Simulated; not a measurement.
# FeN

```xyz
2
Lattice="0.0000 2.1117 2.1117 2.1117 0.0000 2.1117 2.1117 2.1117 0.0000" Properties=species:S:1:pos:R:3 pbc="T T T"
Fe    0.0000    0.0000    0.0000
N     1.0558    1.0558    1.0558
```

Atom numbers follow the list: Fe1, N2.

The cell was built from the zincblende type and relaxed in the same program, and has space group F-43m; it needn't be a known or the stable phase.

Methods: DFT, PBE, all-electron LAPW, scalar-relativistic; DFT, PBE, PAW with the program's default frozen-core files, scalar-relativistic.

For LAPW: a Γ-centred 13×13×13 k mesh, Fermi–Dirac smearing of 0.05 eV, basis error target 0.5 meV/atom, spin-polarised from start moments Fe1 3 μB (the moments died away, and the run ended non-magnetic). PAW takes a cutoff of 420 eV at this cell. The runs share mesh, smearing and spin set-up. Values come from LAPW unless marked.

```yaml
Band_gap: "none: bands cross the Fermi level, a metal"
Bader_charges_from_the_PAW_run: Fe1 +1.10, N2 -1.10 e
Volume_per_atom: 9.42 Å³
```

Task: Density of states at the Fermi level (0.2 eV bin): what does the calculation give?

Result: 1.31 states/eV per cell.

Task: Predict this quantity. Pressure at this cell.

Result: -0.13 GPa.

Task: Give the computed value. Löwdin charges (with 0.12 e of the cell spilling out of the atomic basis, so their sizes and signs hang on that basis).

Result: Fe1 0.86, N2 -0.74 e.

Of two timed runs behind this (inputs of 2 atoms), the shorter took 30 s of wall time and the longer 1.9 min, on one thread of Arm Neoverse V1. Launch command: `dft run input.yaml --threads 1 --pin off --max-ram 3072MiB --backend cpu --events-out ev --progress --plain --runs-dir out`. The hosts were shared, so the times are rough. The program was a development build.
